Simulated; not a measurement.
## Two states of MnSb

```yaml
crystal:
  lattice:
    - [2.82860, 2.82860, 0.00000]
    - [-2.82860, 2.82860, 0.00000]
    - [0.00000, 0.00000, 5.65721]
  atoms:
    - { symbol: Mn, position: [0.00000, 0.00000, 0.00000] }
    - { symbol: Mn, position: [0.50000, 0.50000, 0.50000] }
    - { symbol: Sb, position: [0.00000, 0.00000, 0.50000] }
    - { symbol: Sb, position: [0.50000, 0.50000, 0.00000] }
```

The numbers come from plane-wave PAW DFT: PBE, 420 eV, 6×6×4 Γ-centred k points, fermi-dirac occupations (width 0.1 eV). Nothing was relaxed.

State A: Mn1 up, Mn2 up (collinear spin). State B: Mn1 up, Mn2 down (collinear spin).

Task: Which state is lower, and how do they differ?

Result: State A is lower by 31.2 meV an atom at zero smearing; in free energy at this smearing B lies +28.7 meV an atom from A.

| state | free energy (meV/atom) | largest moment in a small sphere (μB) | net moment (μB/cell) | gap on mesh (eV) | pressure (GPa) | largest force (eV/Å) |
| --- | --- | --- | --- | --- | --- | --- |
| A | 0.0 | 3.86 | 7.73 | metal | -2.5 | 0.00 |
| B | 28.7 | 3.76 | 0.00 | metal | -2.8 | 0.00 |

Origin: a known structure type with other elements, at an estimated volume, so it need not be a known compound.

Of two timed runs behind this (inputs of 4 atoms), the shorter took 52 s of wall time and the longer 56 s, on one thread (processor not recorded). The program was a development build.
